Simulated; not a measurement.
**Equation of state of zirconium, fcc**

Theory: DFT, r2SCAN, plane waves (500 eV) with PAW, scalar-relativistic. The PAW files were generated under PBE, with cores re-solved for the functional.

The cell is scaled uniformly from the relaxed one, with fractional coordinates and shape fixed. Energies are extrapolated to zero smearing, pressures are those at the given smearing. Magnetic state: spin not included.

| V (Å³/atom) | E − E₀ (meV/atom) | P (GPa) |
| --- | --- | --- |
| 20.539 | 111.8 | 14.02 |
| 21.472 | 47.4 | 8.67 |
| 22.406 | 11.4 | 4.10 |
| 23.340 | -0.1 | 0.19 |
| 24.273 | 9.6 | -3.15 |
| 25.207 | 37.5 | -5.98 |
| 26.140 | 80.6 | -8.39 |

**Question.** Fit a third-order Birch-Murnaghan equation.

**Answer.** V₀ = 23.36 Å³/atom, B₀ = 90 GPa, B₀′ = 2.8.

Cost: 7 timed runs behind this (r2SCAN equation of state) took 3.2 to 7.2 s of wall time each (median 6.3 s), on one thread of Intel Xeon Platinum 8259CL (Skylake/Cascade Lake). The hosts were shared, and the program was a development build.
